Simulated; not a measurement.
Level: r2SCAN, no spin polarisation; 500 eV; 7×7×7 Γ-centred mesh; gaussian occupations (width 0.0836 eV); the program, fixed geometry.

Computed maps in the lattice plane spanned by b (left to right, 6.11 Å, 19 points from zero) and c (bottom to top, 6.11 Å, 19 points from zero), 60° apart, at height 0.500 along a. The fields are smooth PAW ones with compensation charges, not the true ones near nuclei.

Valence density. Digits on a logarithmic scale: 0 up to 0.03 e/Å³, each further digit a factor of 1.6, 9 from 1.3 e/Å³ up:
```
2222335799999753322
2222234579999754322
2222333456898654333
3323334445566554443
4333345555444445555
6543456776544445677
9754457999864446899
9975457999996446999
9996556999998545899
9998545899999655699
9999644699999754579
9998644468999754457
6776544445677654345
4555544444555543333
3344455665544433323
2333456898654333222
2223457999975432222
2223357999997533222
2222346999999643222
```

ELF. Ten even steps from '0' (0.03) to '9' (0.78):
```
0001333379997333310
0001233236886323321
2112333322454223333
3323333332222223333
3333333222322232223
3333333332222222233
6323323676422222467
9732323799852222589
9962222699984232489
9984232489996222269
9985222258997323237
6764222224676323323
3332222222233333333
3322232223222333333
3333322222233333323
2333322454223333211
0123323688632332100
0013333799973333100
0002333699996333200
```

Q: The cell is LaRh2. Which atoms lie within 0.2 Å of this plane, and where (fractions of b and c)?

A: Rh at (0.50, 0.50), Rh at (0.50, 0.00), Rh at (0.00, 0.50). The whole cell:
```
CELL_PARAMETERS angstrom
0.00000 4.32227 4.32227
4.32227 0.00000 4.32227
4.32227 4.32227 0.00000
ATOMIC_POSITIONS crystal
La 0.12500 0.12500 0.12500
La 0.87500 0.87500 0.87500
Rh 0.50000 0.50000 0.50000
Rh 0.00000 0.50000 0.50000
Rh 0.50000 0.50000 0.00000
Rh 0.50000 0.00000 0.50000
```

Origin: a known structure type with other elements, at an estimated volume, so it need not be a known compound. Caveats: atoms or cell far from equilibrium; f levels without a U or exact exchange are poorly placed.

Timing: the run behind this (6 atoms in its input) took 35 s of wall time on one thread (processor not recorded). The program was a development build.
